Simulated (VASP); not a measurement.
Crystal: TaO2.

```
Ta O
1.0
     1.52804    0.88222    4.61985
    -1.52804    0.88222    4.61985
     0.00000   -1.76443    4.61985
Ta O
1 2
Direct
  0.00000 0.00000 0.00000
  0.25200 0.25200 0.25200
  0.74800 0.74800 0.74800
```

The cell was built by a generator and needn't be a form met in nature.

Base run:

- Program: VASP 6.6.1
- Functional: PBE
- Potentials or basis: VASP PAW PBE potentials, release 64 (Ta_pv, O)
- Cutoff: 520 eV
- k mesh: 7 × 7 × 7
- Occupations: gaussian, width 0.05 eV
- Spin: collinear spin, ferromagnetic start
- Starting moments: [0.5, 0.0, 0.0] μB
- Hubbard terms: Ta d U = 2 eV

Its results: band gap on the k mesh none (metal or under the smearing width); pressure 2.8 GPa; largest force 0.397 eV/Å.

Q: The run is repeated on the same cell with these changes: spin from collinear spin, ferromagnetic start to no spin polarisation; further incar settings from ALGO = Normal; EDIFF = 1e-06 to ALGO = Fast; EDIFF = 1e-07. What comes out?

A: Band gap on the k mesh none (metal or under the smearing width); pressure 2.3 GPa; largest force 0.250 eV/Å.

Caveats: an odd number of electrons without spin polarisation forces a metal (some runs); a magnetic or distorted state may lie lower (some runs); U without spin polarisation on a metal has little footing (some runs).

Of two timed runs behind this (PBE+U single point; inputs of 3 atoms), the shorter took 42 s of wall time and the longer 3.6 min, on one MPI rank of Intel Xeon 6975P-C (Granite Rapids). Launch command: `mpirun -np 1 vasp_std > vasp.out`. The hosts were shared with other jobs, which can slow a run.
